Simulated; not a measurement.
# Two states of FeP

```
CELL_PARAMETERS angstrom
0.00000 2.44870 2.44870
2.44870 0.00000 2.44870
2.44870 2.44870 0.00000
ATOMIC_POSITIONS crystal
Fe 0.00000 0.00000 0.00000
P 0.50000 0.50000 0.50000
```

Single point with PBE, with U_eff = 3.06 eV on Fe d (all-electron-ortho-atomic projectors). Cutoff 420 eV, PAW datasets, 8×8×8 Γ-centred k mesh, fermi-dirac filling (width 0.0324 eV).

State A: no moments (no spin polarisation). State B: Fe1 up (collinear spin).

**Question.** Which state is lower, and how do they differ?

**Answer.** State B is lower by 684.0 meV an atom at zero smearing; in free energy at this smearing B lies -682.4 meV an atom from A.

| state | free energy (meV/atom) | largest moment in a small sphere (μB) | net moment (μB/cell) | gap on mesh (eV) | pressure (GPa) | largest force (eV/Å) |
| --- | --- | --- | --- | --- | --- | --- |
| A | 682.4 | 0.00 | 0.00 | metal | -18.4 | 0.00 |
| B | 0.0 | 2.91 | 2.91 | metal | 3.7 | 0.00 |

Origin: a known structure type with other elements, at an estimated volume, so it need not be a known compound.

Of two timed runs behind this (inputs of 2 atoms), the shorter took 48 s of wall time and the longer 87 s, on one thread (processor not recorded). The program was a development build.
